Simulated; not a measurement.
# AlAs (wurtzite): zone-centre phonons and dielectric response

Perturbation theory with PBEsol on the PBEsol cell, ground state and force constants on a 6×6×4 mesh. The cell comes from a prototype generator: it can be a known phase or a hypothetical one. Spin polarisation is off.

It is hexagonal, P6_3mc (No. 186); a = 4.005 Å, c = 6.576 Å in the conventional setting, 22.84 Å³ an atom. Al is surrounded by 4 As at 2.45–2.46 Å; As is surrounded by 4 Al at 2.45–2.46 Å.

```
CELL_PARAMETERS angstrom
4.00509 0.00000 0.00000
-2.00255 3.46851 0.00000
0.00000 0.00000 6.57646
ATOMIC_POSITIONS crystal
Al 0.33333 0.66667 0.00017
Al 0.66667 0.33333 0.50017
As 0.33333 0.66667 0.37483
As 0.66667 0.33333 0.87483
```

Optical modes without the longitudinal term:

| ω (cm⁻¹) | degeneracy | IR intensity, summed over the level ((D/Å)²/amu) |
| --- | --- | --- |
| 67 | 2 | 0.00 |
| 207 | 1 | 0.00 |
| 341 | 2 | 0.00 |
| 348 | 1 | 11.96 |
| 352 | 2 | 20.32 |
| 357 | 1 | 0.00 |

The zone-centre optical frequencies run from 67 to 357 cm⁻¹, none imaginary (the rest of the zone wasn't tested). With the long-range field the highest mode reaches 387 cm⁻¹. The program warns that the force constants, and all that is formed from them, aren't settled on this k mesh. Of the real levels 2 are infrared active, the strongest at 352 cm⁻¹.

The clamped-ion dielectric constant comes out as 9.36 along x and y, 9.76 along z. With the ions relaxed, ε⁰ is 11.3 along x and y, 12.1 along z. Born charges, averaged over directions: Al +2.15, As -2.15 e.

For comparison, on the r2SCAN cell the mean ε∞ is 8.20 with r2SCAN (ground state on 6×6×4; least gap 2.13 eV), 9.31 with PBE (ground state on 6×6×4; least gap 1.72 eV).

The runs are scalar-relativistic, without spin-orbit coupling.

Run times: 8 timed runs behind this needed 8.6 s to 3.3 min of wall time each (median 29 s), on 2 threads (processor not recorded). Of these: PBEsol relaxation (4 atoms), 8.6 s; PBE band structure (4 atoms), 9 s; r2SCAN single point (4 atoms), 15 s; r2SCAN relaxation (4 atoms), 16 s; PBE relaxation (4 atoms), 42 s; PBEsol phonon run, 1.7 min. The times give a sense of scale, and aren't a controlled comparison. The program was a development build.
